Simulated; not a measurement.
# GaIr: input and output

input.yaml

```yaml
crystal:
  lattice:
    - [3.11071, 3.124889, -3.031437]
    - [-3.019121, 3.042522, 3.040659]
    - [3.000681, 0.050406, 2.971813]
  atoms:
    - { symbol: Ir, position: [0.185403, 0.208855, 0.528953] }
    - { symbol: Ir, position: [0.754482, 0.761548, 0.502158] }
    - { symbol: Ir, position: [0.524155, 0.999765, 0.998449] }
    - { symbol: Ir, position: [0.994006, 0.484265, 0.982995] }
    - { symbol: Ga, position: [0.021205, 0.047516, 0.023373] }
    - { symbol: Ga, position: [0.494135, 0.488363, 0.018046] }
    - { symbol: Ga, position: [0.76269, 0.24538, 0.525404] }
    - { symbol: Ga, position: [0.250893, 0.751979, 0.445479] }
kpoints:
  mp_grid: { grid: [4, 4, 4], shift: [0.0, 0.0, 0.0] }
magnetization:
  spin_polarized: false
scf:
  occupations: { method: fermi_dirac }
  lower_state_search: "off"
  max_iter: 200
hamiltonian:
  pseudopotentials: { kind: paw }
  xc: r2scan
basis:
  ecutwfc: 500
  fft_grid_basis: typed
output:
  forces: true
  stress: true
  eigenvalues: true
  bader: true
  populations: true
  elf: true
  write_potential: true
  volumetric_format: npy
  dos:
    e_range: [-12, 8]
    de: 0.05
    projected: { site_lists: { Ga: [Ga], Ir: [Ir] } }
checkpoint:
  read: saved_state
```

The run starts from an earlier solution of this cell. 

Output (shortened):

```
SCF iter   1: F=-62957.3895 eV  Δρ=1.66e-3  dr2=6.67e-4  dr2_τ=3.20e-3
SCF iter   2: F=-62957.3901 eV  Δρ=8.70e-4  dr2=1.38e-4  dr2_τ=1.69e-4
SCF iter   3: F=-62957.3901 eV  Δρ=2.25e-4  dr2=4.64e-5  dr2_τ=1.61e-5
SCF iter   4: F=-62957.3901 eV  Δρ=5.74e-5  dr2=3.87e-6  dr2_τ=6.92e-7
SCF iter   5: F=-62957.3901 eV  Δρ=3.44e-5  dr2=1.69e-6  dr2_τ=4.07e-7
SCF iter   6: F=-62957.3901 eV  Δρ=1.38e-5  dr2=2.26e-7  dr2_τ=5.47e-8
SCF iter   7: F=-62957.3901 eV  Δρ=3.43e-6  dr2=1.40e-8  dr2_τ=1.29e-9
Free energy (F): -62957.3901 eV
Harris-Foulkes:  -62957.3901 eV  (|F-HF|=1.61e-9)
Internal energy: -62957.2696 eV  (E = F + TS)
E sigma→0 (E₀):  -62957.3298 eV
Entropy (-TS):   -0.1206 eV (-15.073 meV/atom)
Fermi energy:    20.0311 eV
--- Per-component energies (eV) ---
  E_band       = -435.8975
  E_kinetic    = 2979.6397
  E_local      = -11030.8956  (includes V_loc(G=0)·N_el)
  E_nonlocal   = 2016.0962
  E_hartree    = 4881.3858
  E_xc         = -1276.9812
  E_vxc        = -1582.7279  (∫ρ·V_xc dr)
  E_paw        = -45026.5215  (= ΣΔE_a)
  E_vpaw       = -2677.9606  (= ΣTr[D̂ρ^β])
  E_aug_tail   = -0.0002  (compensation charges beyond the density's cutoff)
  E_vtau       = 97.1824  (kinetic-family band-sum trace: ∫τ·v_τ [+ j·A + Jᵃ·Aᵃ] dr)
  E_ewald      = -15496.1129
  E_core_change = -3.8799  (= ΣΔE_core)
  E_smearing   = -0.1206  (= −TS)
--- Forces (eV/Å), atoms counted from 1 ---
  atom   1  Ir     0.7997     4.9988    -2.7643
  atom   2  Ir     0.5972    -2.2970    -0.9264
  atom   3  Ir    -0.4496    -0.7010     0.7326
  atom   4  Ir    -1.1332     2.0893     2.5535
  atom   5  Ga     2.0020    -2.9683    -1.0046
  atom   6  Ga    -0.0694     0.4779    -0.1871
  atom   7  Ga    -3.0743    -1.0389     0.6544
  atom   8  Ga     1.3275    -0.5609     0.9420
--- Stress (GPa, compression-positive) ---
        8.1170      -2.1950       3.5610
       -2.1950       8.3022      -0.2594
        3.5610      -0.2594      10.5412
  P = ⅓ Tr σ = 8.9868 GPa (89.868 kbar)
--- Löwdin populations: 8 sites ---
  site symbol       q [e]
     0     Ir     16.6299
     1     Ir     16.6063
     2     Ir     16.6305
     3     Ir     16.6233
     4     Ga     13.2583
     5     Ga     13.2680
     6     Ga     13.2414
     7     Ga     13.2762
  spilling = 0.0039 (of n_electrons = 120.0000)
--- Bader charges: 8 sites ---
  site symbol  charge [e]  shift [e]
     0     Ir     -0.8923     0.0043
     1     Ir     -0.7763     0.0011
     2     Ir     -0.8671     0.0003
     3     Ir     -0.8556     0.0008
     4     Ga      0.8938     0.0039
     5     Ga      0.7946     0.0012
     6     Ga      0.8944     0.0016
     7     Ga      0.8084     0.0006
```

Origin: a strained cell with displaced atoms, so it need not be a known compound. Caveats: the k mesh is coarse if the cell is a metal; atoms or cell far from equilibrium.

Time and hardware: the run behind this (8 atoms in its input) took 2.6 min (wall time) on 2 threads (processor not recorded). The program was a development build.
